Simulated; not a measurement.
The calculation used an electronic-structure code, DFT PBE, scalar-relativistic, plane waves, PAW. Several structures of LaAl₂N₃ were relaxed, and the powder pattern of one of them was computed from 10° to 70° in 2θ (λ = 1.5406 Å; lines under 1 % are left out).

Cu Kα1 powder pattern (kinematic, no thermal factors).
```
2θ (°)  relative intensity
 18.88                 100
 21.42                   3
 22.61                  11
 30.51                  36
 33.80                  23
 36.13                   8
 37.58                  19
 38.31                  10
 40.37                  20
 43.65                   3
 46.17                  16
 47.99                  16
 49.74                   3
 51.43                   6
 54.18                   5
 54.22                   7
 54.71                   2
 56.35                  11
 58.97                   5
 60.98                  11
 62.45                   2
 63.50                   7
 66.90                   6
 67.84                   1
 68.32                   1
```

Question: Which structure gives it?
A.

```
La Al N
1.0
     3.16393    0.00000    0.00000
    -1.58196    2.74004    0.00000
     0.00000    0.00000    7.90422
La Al N
1 2 3
Direct
  0.00000 0.00000 0.00000
  0.33333 0.66667 0.64762
  0.66667 0.33333 0.35238
  0.00000 0.00000 0.50000
  0.33333 0.66667 0.21552
  0.66667 0.33333 0.78448
```

B.

```
La Al N
1.0
     3.72861    0.00000    0.00000
     0.00000    3.72861    0.00000
     0.00000    0.00000    7.77802
La Al N
1 2 3
Direct
  0.50000 0.50000 0.34707
  0.50000 0.50000 0.72444
  0.00000 0.00000 0.60311
  0.50000 0.00000 0.66963
  0.00000 0.50000 0.66963
  0.00000 0.00000 0.34478
```

C.

```
La Al N
1.0
     2.92773    1.69033    4.14436
    -2.92773    1.69033    4.14436
     0.00000   -3.38065    4.14436
La Al N
1 2 3
Direct
  0.00000 0.00000 0.00000
  0.78019 0.78019 0.78019
  0.21981 0.21981 0.21981
  0.00000 0.50000 0.00000
  0.50000 0.00000 0.00000
  0.00000 0.00000 0.50000
```

Answer: C. Its strongest line, at 2θ = 18.88°, has d = λ/(2 sin θ) = 4.696 Å and is the (1 0 1) reflection of the conventional R-3m cell with a = 5.855 Å, c = 12.433 Å. The others have their strongest lines at 40.0° (A); 11.4° (B).

The cells needn't be stable.
